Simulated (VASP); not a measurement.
# Settings for Hf: equation of state

Hf, Im-3m (no. 229), 1 atom in the cell. RevPBE; PAW potentials Hf_pv (PBE set). VASP 6.6.1.

Wanted: equilibrium volume within 1 %; bulk modulus within 5 %.

What the run is for: equation of state.

The series start from Plane-wave cutoff (eV): 290; Smearing width (eV): 0.1; k-point mesh: 14 × 14 × 14; Volumes: 5 from 0.92 to 1.08; Precision mode (PREC): Accurate; Aspherical gradient terms in the spheres (LASPH): yes; Start of each volume: each volume from scratch. Each series keeps the choices made before it, and each single choice may use up half of a tolerance. Times cover all steps of a run.

## Plane-wave cutoff (eV)

| Plane-wave cutoff (eV) | Equilibrium volume (Å³/atom) | Bulk modulus (GPa) |
|---|---|---|
| 180 | 22.83 | 107.2 |
| 220 | 22.74 | 90.75 |
| 250 | 22.7 | 92.48 |
| 290 | 22.7 | 92.42 |
| 330 | 22.7 | 92.89 |
| 380 | 22.68 | 93.22 |
| 460 | 22.68 | 92.98 |
| 580 (reference) | 22.68 | 92.88 |

Chosen: 220, the loosest value from which every tighter one stays within half of the tolerance.

## Smearing width (eV)

| Smearing width (eV) | Equilibrium volume (Å³/atom) | Bulk modulus (GPa) |
|---|---|---|
| 0.4 | 22.72 | 95.41 |
| 0.3 | 22.72 | 96.51 |
| 0.2 | 22.73 | 95.31 |
| 0.15 | 22.74 | 92.92 |
| 0.1 | 22.74 | 90.75 |
| 0.05 (reference) | 22.73 | 88.34 |

Chosen: 0.05; the next looser run is off by more than half of the tolerance, so convergence isn't shown beyond this value.

These runs use the 14 × 14 × 14 mesh, and narrower widths need denser meshes.

## k-point mesh

| k-point mesh | Equilibrium volume (Å³/atom) | Bulk modulus (GPa) | Time (s) |
|---|---|---|---|
| 5 × 5 × 5 | 22.21 | 49.07 | 14 |
| 6 × 6 × 6 | 22.7 | 78.32 | 14 |
| 8 × 8 × 8 | 22.67 | 104.9 | 16 |
| 9 × 9 × 9 | 22.74 | 104.4 | 18 |
| 12 × 12 × 12 | 22.69 | 96.57 | 24 |
| 14 × 14 × 14 | 22.73 | 88.34 | 31 |
| 17 × 17 × 17 | 22.75 | 96.08 | 36 |
| 20 × 20 × 20 (reference) | 22.73 | 97.34 | 53 |

Chosen: 17 × 17 × 17.

## Volumes

| Volumes | Equilibrium volume (Å³/atom) | Bulk modulus (GPa) |
|---|---|---|
| 5 from 0.88 to 1.12 | 22.74 | 96.26 |
| 5 from 0.92 to 1.08 | 22.75 | 96.08 |
| 7 from 0.91 to 1.09 (reference) | 22.74 | 96.58 |

Chosen: 5 from 0.88 to 1.12.

## Precision mode (PREC)

| Precision mode (PREC) | Equilibrium volume (Å³/atom) | Bulk modulus (GPa) |
|---|---|---|
| SingleN | 22.83 | 94.38 |
| Normal | 22.74 | 96.5 |
| Accurate (reference) | 22.74 | 96.26 |

Chosen: SingleN.

## Aspherical gradient terms in the spheres (LASPH)

| Aspherical gradient terms in the spheres (LASPH) | Equilibrium volume (Å³/atom) | Bulk modulus (GPa) |
|---|---|---|
| yes | 22.83 | 94.38 |
| no | 22.83 | 94.38 |

Chosen: yes.

## Start of each volume

| Start of each volume | Equilibrium volume (Å³/atom) | Bulk modulus (GPa) |
|---|---|---|
| each volume from scratch | 22.83 | 94.38 |
| orbitals of the volume before (WAVECAR) | 22.83 | 94.38 |

Chosen: each volume from scratch.

## All choices together

| Input | Equilibrium volume (Å³/atom) | Bulk modulus (GPa) |
|---|---|---|
| the program's defaults (naive) | 22.33 | 86.88 |
| chosen settings | 22.83 | 94.38 |
| reference settings throughout | 22.67 | 97.93 |

The chosen settings stay within the tolerance of the reference run, but the reference itself isn't shown to be converged in: Smearing width (eV).

## The input

INCAR:
```
SYSTEM = Hf
ALGO     = Normal         ! electronic algorithm
EDIFF    = 1E-7           ! SCF threshold, eV
ENCUT    = 220            ! plane-wave cutoff, eV
GGA      = RE             ! functional
GGA_COMPAT= .False.      
ISIF     = 2              ! what is computed and relaxed
ISMEAR   = 1              ! smearing method
LASPH    = .True.         ! aspherical terms in the spheres
LCHARG   = .False.        ! write CHGCAR
LREAL    = .False.        ! projectors in reciprocal space
LWAVE    = .False.        ! write WAVECAR
NELM     = 120            ! most SCF steps
NSW      = 0              ! ionic steps
PREC     = SingleN        ! precision mode
SIGMA    = 0.05           ! smearing width, eV
```

KPOINTS:
```
Automatic mesh
0
Gamma
  17 17 17
  0 0 0
```

POSCAR.step1:
```
Hf
1.0
   -1.7297025684      1.7297025684      1.7297025684
    1.7297025684     -1.7297025684      1.7297025684
    1.7297025684      1.7297025684     -1.7297025684
Hf
1
Direct
    0.0000000000      0.0000000000      0.0000000000
```

POSCAR.step2:
```
Hf
1.0
   -1.7681529262      1.7681529262      1.7681529262
    1.7681529262     -1.7681529262      1.7681529262
    1.7681529262      1.7681529262     -1.7681529262
Hf
1
Direct
    0.0000000000      0.0000000000      0.0000000000
```

POSCAR.step3:
```
Hf
1.0
   -1.8050000000      1.8050000000      1.8050000000
    1.8050000000     -1.8050000000      1.8050000000
    1.8050000000      1.8050000000     -1.8050000000
Hf
1
Direct
    0.0000000000      0.0000000000      0.0000000000
```

POSCAR.step4:
```
Hf
1.0
   -1.8404011445      1.8404011445      1.8404011445
    1.8404011445     -1.8404011445      1.8404011445
    1.8404011445      1.8404011445     -1.8404011445
Hf
1
Direct
    0.0000000000      0.0000000000      0.0000000000
```

POSCAR.step5:
```
Hf
1.0
   -1.8744903708      1.8744903708      1.8744903708
    1.8744903708     -1.8744903708      1.8744903708
    1.8744903708      1.8744903708     -1.8744903708
Hf
1
Direct
    0.0000000000      0.0000000000      0.0000000000
```

Commands (each step's output is kept before the next begins):
```
cat potpaw_PBE.64/Hf_pv/POTCAR > POTCAR
cp POSCAR.step1 POSCAR
mpirun -np 1 vasp_std > vasp.out
cp POSCAR.step2 POSCAR
mpirun -np 1 vasp_std > vasp.out
cp POSCAR.step3 POSCAR
mpirun -np 1 vasp_std > vasp.out
cp POSCAR.step4 POSCAR
mpirun -np 1 vasp_std > vasp.out
cp POSCAR.step5 POSCAR
mpirun -np 1 vasp_std > vasp.out
```

The chosen input took VASP 6.6.1 27 s on 1 core (Intel Xeon Platinum 8259CL @ 2.50GHz (Skylake/Cascade Lake)), a shared host.

## An input that fails: cutoff far too low, on coarse grids (PREC = Low)

The electronic steps end as usual, but the curve of energy over volume can't be fitted.

Changes against the starting input:
```
(all steps)
- PREC = Accurate
- NELM = 120
- ENCUT = 290
+ PREC = Low
+ NELM = 53
+ ENCUT = 130
```
